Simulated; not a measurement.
All numbers below come from DFT PBE, scalar-relativistic, plane waves, PAW. All cells share a 420 eV cutoff and Γ-centred k meshes spaced about 0.3 Å⁻¹ or finer (0.25 for metals, 2π included). No spin polarisation. Cell and atoms relax within the symmetry of the start, first on a coarse mesh.

One candidate of a structure search for Zn₂CdSeS₂ was a cell proposed by chemical analogy (P3m1), with a guessed size:

```xyz
6
Lattice="3.8640 0.0000 0.0000 -1.9320 3.3463 0.0000 0.0000 0.0000 9.4660" Properties=species:S:1:pos:R:3 pbc="T T T"
Zn    0.0000    2.2309    3.1550
Zn    1.9320    1.1154    6.3110
Cd    0.0000    0.0000    0.0000
Se    1.9320    1.1154    8.6775
S     0.0000    0.0000    2.3665
S     0.0000    2.2309    5.5215
```

**Question.** Where does the relaxation end?

**Answer.** It goes from P3m1 at 20.4 Å³/atom to P3m1 at 23.1 Å³/atom. Conventional cell: a = 4.001 Å, c = 9.996 Å. Zn on its first site has 4 S at 2.36–2.42 Å; around Cd lie 1 S at 2.54 Å and 3 Se at 2.60 Å; Se has 1 Zn at 2.47 Å and 3 Cd at 2.60 Å; S on its first site is surrounded by 3 Zn at 2.42 Å and 1 Cd at 2.54 Å; 2 more sites not described.

```xyz
6
Lattice="4.0013 0.0000 0.0000 -2.0006 3.4652 0.0000 0.0000 0.0000 9.9961" Properties=species:S:1:pos:R:3 pbc="T T T"
Zn    0.0000    2.3101    3.4204
Zn    2.0006    1.1551    6.4873
Cd    0.0000    0.0000    0.1533
Se    2.0006    1.1551    8.9549
S     0.0000    0.0000    2.6969
S     0.0000    2.3101    5.7763
```

**Question.** How far does this end lie above the lowest Zn₂CdSeS₂ cell of the search, and what is that cell?

**Answer.** It lies 42 meV/atom above the lowest cell, which is no proven ground state. Space group Cmc2_1 (No. 36), orthorhombic, a = 12.145 Å, b = 6.954 Å, c = 6.536 Å. Zn has 3 S at 2.36–2.37 Å and 1 Se at 2.49 Å; Cd is surrounded by 2 S at 2.57 Å and 2 Se at 2.67 Å; Se has 2 Zn at 2.49 Å and 2 Cd at 2.67 Å; around S lie 3 Zn at 2.36–2.37 Å and 1 Cd at 2.57 Å. Counting S or Se atoms around Cd and Zn (for each partner element, those within 1.25 times its shortest distance or 1.15 times the sum of covalent radii, where it is the nearest in units of that sum or under 1.3), the guess's end and the lowest cell both have Zn 4, Cd 4. The lowest cell has 23.0 Å³/atom and a gap of 1.38 eV on its mesh, against a gap of 0.66 eV for the guess's end.

Kohn–Sham gaps at this level usually fall short of measured ones. The guess's end is held by its symmetry and can be a saddle point. Some structure types and database cells were kept out of the candidates from the start, so a known form may be missing.

Time and hardware: 3 of the runs behind this (PBE cell relaxation; inputs of 6 to 12 atoms) took 49 s to 9.8 min of wall time each, on one thread of Intel Xeon at 2.5 GHz (Skylake/Cascade Lake). Launch command: `dft run input.yaml --threads 1 --pin off --max-ram 2560MiB --backend cpu --events-out ev --progress --plain --runs-dir out`. The hosts were shared with other jobs. The program was a development build.
